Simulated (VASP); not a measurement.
Input of a VASP 6.6.1 run:

INCAR

```
  ALGO = Normal
  EDIFF = 1E-6
  ENCUT = 520
  GGA = PE
  ISIF = 2
  ISMEAR = 0
  LASPH = T
  LCHARG = T
  LELF = T
  LREAL = F
  LWAVE = F
  NELM = 60
  PREC = Accurate
  SIGMA = 0.01
```

File KPOINTS:

```
k-points
0
Gamma
  1 1 1
```

The input POSCAR:

```
CCl2
1.0
   12.0000000000      0.0000000000      0.0000000000
    0.0000000000     11.0000000000      0.0000000000
    0.0000000000      0.0000000000     11.0000000000
Cl C
2 1
Direct
    0.5944916700      0.4570000000      0.5530363600
    0.4076750000      0.5700727300      0.4531454500
    0.4721333300      0.4337454500      0.4772090900
```

Potentials or basis: VASP PAW PBE potentials, release 64 (Cl, C).

Command:

```console
$ cat potpaw_PBE.64/Cl/POTCAR potpaw_PBE.64/C/POTCAR > POTCAR
$ mpirun -np 1 vasp_gam > vasp.out
```

(1) Estimate the largest force.

(2) Predict the gap between the frontier levels.

Answers

(1) 0.401 eV/Å.

(2) 1.81 eV.

Cost: the VASP run behind this (3 atoms in its input) took 87 s of wall time on one MPI rank of Intel Xeon 6975P-C (Granite Rapids). The host was shared with other jobs.
